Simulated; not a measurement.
# Relaxing cobalt (simple cubic)

Theory: DFT, PBE, plane waves (420 eV) with PAW, scalar-relativistic.

k-point mesh 14×14×14, Fermi-Dirac smearing 0.1 eV, no spin polarisation. Cell and atoms relax.

Starting structure:

```
CELL_PARAMETERS angstrom
2.28685 0.00000 0.00000
0.00000 2.28685 0.00000
0.00000 0.00000 2.28685
ATOMIC_POSITIONS crystal
Co 0.00000 0.00000 0.00000
```

Q: What cell does the relaxation end in?

A: Pm-3m with a = 2.285 Å; 11.93 Å³ per atom against 11.96 at the start (-0.3 %).

Q: How much energy does the relaxation gain?

A: 0.0 meV per atom.

Path of the relaxation (the plane waves are chosen anew near the end, which can shift the energy a little):

| step | E − E(final) (meV/atom) | V (Å³/atom) | P (GPa) | max force (eV/Å) |
| --- | --- | --- | --- | --- |
| 0 | 0.04 | 11.959 | -0.47 | 0.000 |
| 1 | -0.01 | 11.944 | -0.23 | 0.000 |
| 2 | -0.03 | 11.928 | 0.00 | 0.000 |
| 3 | 0.00 | 11.928 | 0.00 | 0.000 |

Spin polarisation is off here; a magnetic state may lie lower.

Cost: the PBE relaxation behind this took 10 s on one thread of Intel Xeon Platinum 8259CL (Skylake/Cascade Lake). Launch command: `dft run input.yaml --threads 1 --pin off --max-ram 3584MiB --backend cpu --events-out ev --progress --plain --runs-dir out`. The host was shared with other jobs. The program was a development build.
